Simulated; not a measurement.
# SnO at a changed volume — 119Sn Mössbauer parameters

Cell: a structure deposited in the COD, relaxed with PBE at fixed cell and then changed (volume scaled by 1.02, ions relaxed).

```
Sn O
1.0
     2.51656   -2.87894    0.00000
     2.51656    2.87894    0.00000
     0.00000    0.00000   11.19364
Sn O
4 4
Cartesian
  0.0000 -0.0001 -0.1737
  0.0000 0.0001 5.4231
  2.5166 0.0008 3.0504
  2.5166 -0.0008 8.6472
  3.7748 -1.4395 4.2368
  1.2584 1.4395 9.8336
  1.2584 -1.4395 4.2368
  3.7748 1.4395 9.8336
```

Atoms are numbered from 1 in the order listed; like atoms form one site, named after its first atom.

Computed with an electronic-structure code: DFT, PBE, plane waves and PAW, scalar-relativistic, 420 eV cutoff, Γ-centred 8×8×3 k-points, Fermi–Dirac smearing 0.02 eV.

Isomer shifts (against SnO₂) follow from the electron density at the nucleus, δ = α(ρ − ρ₀), with α = 0.099 mm s⁻¹ a₀³ and ρ₀ = 183191.44 a₀⁻³ from a line fitted to 8 measured compounds at this level of theory (rms miss 0.12 mm/s). ΔE_Q = ½eQV_zz(1 + η²/3)^½ with Q = -0.132 b for the 23.9 keV state.

(1) Give the isomer shift and quadrupole splitting of each Sn site.

Answers

(1) 

```tsv
site	atoms	first shell	ρ − ρ₀ (a₀⁻³)	δ (mm/s)	ΔE_Q (mm/s)	η
Sn	1, 2, 3, 4	4 O at 2.25 Å	28.6	2.83	1.51	0.32
```

The shift of Sn is typical of Sn(II), and the large splitting points to a stereochemically active lone pair.

Without spin–orbit coupling (the program notes it for Sn) the gradients can shift by some per cent, and by up to a factor of two, as the program warns. The database positions were far from equilibrium, so the relaxed structure may not be the compound's real one.

The run behind this (8 atoms in its input) took 72 s of wall time on one thread of Intel Xeon 6975P-C (Granite Rapids), with a peak memory of 0.6 GiB. Launch command: `dft run input.yaml --threads 1 --pin off --max-ram 3072MiB --backend cpu --events-out ev --progress --plain --runs-dir out`. The host was shared, so the time is rough. The program was a development build.
